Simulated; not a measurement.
Method: DFT PBE, scalar-relativistic, plane waves, PAW. All cells share a 420 eV cutoff and Γ-centred k meshes spaced about 0.3 Å⁻¹ or finer (0.25 for metals, 2π included). No spin polarisation in the final relaxations.

Temperature and zero-point effects are left out. All come from trial cells, and lower structures may exist.

Question: These unrelaxed guesses for ZrTa3Ge4 are each relaxed within their symmetry. Order them by the energy at which they end, lowest first.
A.

```
Zr Ta Ge
1.0
     3.57041    2.06138    2.96632
    -3.57041    2.06138    2.96632
     0.00000   -4.12276    2.96632
Zr Ta Ge
1 3 4
Direct
  0.65955 0.65955 0.65955
  0.83469 0.16106 0.34188
  0.16106 0.34188 0.83469
  0.34188 0.83469 0.16106
  0.36234 0.36234 0.36234
  0.13649 0.86914 0.63485
  0.86914 0.63485 0.13649
  0.63485 0.13649 0.86914
```

B.

```
Zr Ta Ge
1.0
     3.70000    0.00000    0.00000
     0.00000    3.75000    0.00000
     0.00000    0.00000    9.90000
Zr Ta Ge
1 3 4
Direct
  0.00000 0.00000 0.86000
  0.50000 0.50000 0.64000
  0.50000 0.00000 0.36000
  0.00000 0.50000 0.14000
  0.00000 0.00000 0.57000
  0.00000 0.50000 0.43000
  0.50000 0.00000 0.07000
  0.50000 0.50000 0.93000
```

C.

```
Zr Ta Ge
1.0
     5.32000    0.00000    0.00000
     0.00000    3.75000    0.00000
     0.00000    0.00000    6.90000
Zr Ta Ge
1 3 4
Direct
  0.12000 0.00000 0.18000
  0.38000 0.00000 0.68000
  0.62000 0.50000 0.32000
  0.88000 0.50000 0.82000
  0.62000 0.00000 0.04000
  0.38000 0.50000 0.96000
  0.12000 0.50000 0.46000
  0.88000 0.00000 0.54000
```

Answer: A (ends in R3, 0 meV/atom), C (ends in Pm, 113 meV/atom), B (ends in Pmm2, 141 meV/atom).

Spin–orbit coupling, which can matter for Ta, is left out. Cells relaxed within their symmetry can be saddle points. Some candidate types were left out of the draw beforehand, so a known form may be missing.

Run times: 6 of the runs behind this (PBE cell relaxation; inputs of 8 atoms) took 39 s to 15 min of wall time each (median 2.6 min), on one thread of Intel Xeon Platinum 8259CL (Skylake/Cascade Lake). Launch command: `dft run input.yaml --threads 1 --pin off --max-ram 2560MiB --backend cpu --events-out ev --progress --plain --runs-dir out`. The hosts were shared with other jobs. The program was a development build.
